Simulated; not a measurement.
Method: DFT PBE, scalar-relativistic, plane waves, PAW. All cells share a 420 eV cutoff and Γ-centred k meshes spaced at most about 0.3 Å⁻¹ (about 0.25 or finer for metals, 2π included). No spin polarisation.

Temperature and zero-point effects are left out.

Compare these two cells of MgGaC₄N₄, each relaxed at this level.

1.

```
CELL_PARAMETERS angstrom
6.04354 0.00000 0.00000
0.00000 6.04354 0.00000
0.00000 0.00000 6.04354
ATOMIC_POSITIONS crystal
Mg 0.00000 0.00000 0.00000
Ga 0.50000 0.50000 0.50000
C 0.20720 0.20720 0.20720
C 0.20720 0.79280 0.79280
C 0.79280 0.20720 0.79280
C 0.79280 0.79280 0.20720
N 0.31976 0.31976 0.31976
N 0.31976 0.68024 0.68024
N 0.68024 0.31976 0.68024
N 0.68024 0.68024 0.31976
```

2.

```
CELL_PARAMETERS angstrom
5.98725 0.00000 0.00000
0.00000 5.98725 0.00000
0.00000 0.00000 5.98725
ATOMIC_POSITIONS crystal
Mg 0.50000 0.50000 0.50000
Ga 0.00000 0.00000 0.00000
C 0.19002 0.19002 0.19002
C 0.19002 0.80998 0.80998
C 0.80998 0.19002 0.80998
C 0.80998 0.80998 0.19002
N 0.30306 0.30306 0.30306
N 0.30306 0.69695 0.69695
N 0.69695 0.30306 0.69695
N 0.69695 0.69695 0.30306
```

**Question.** Which placement of the atoms is lower in energy, and by how much?

**Answer.** Cell 2 is lower, by 144 meV/atom. The two share one framework of sites and differ in which element sits where. Cell 1 has space group P-43m (No. 215), 22.1 Å³/atom and no gap on its mesh; cell 2 has space group P-43m (No. 215), 21.5 Å³/atom and no gap. The shortest distance is 1.18 Å (C–N) in cell 1 and 1.17 Å (C–N) in cell 2. Even the lower one lies +0.23 eV/atom against the reference forms of the elements (uncorrected), so neither is stable at this level. In cell 1, Mg is surrounded by 4 C at 2.17 Å; around Ga lie 4 N at 1.89 Å; C has 1 N at 1.18 Å and 1 Mg at 2.17 Å; around N lie 1 C at 1.18 Å and 1 Ga at 1.89 Å. In cell 2, around Mg lie 4 N at 2.04 Å; around Ga lie 4 C at 1.97 Å; around C lie 1 N at 1.17 Å and 1 Ga at 1.97 Å; around N lie 1 C at 1.17 Å and 1 Mg at 2.04 Å. Both come from invented guesses.

In P-43m at 22.1 Å³/atom, P-43m at 21.5 Å³/atom an odd number of electrons in the primitive cell allows no gap without spin; a larger cell or a magnetic state could open one.
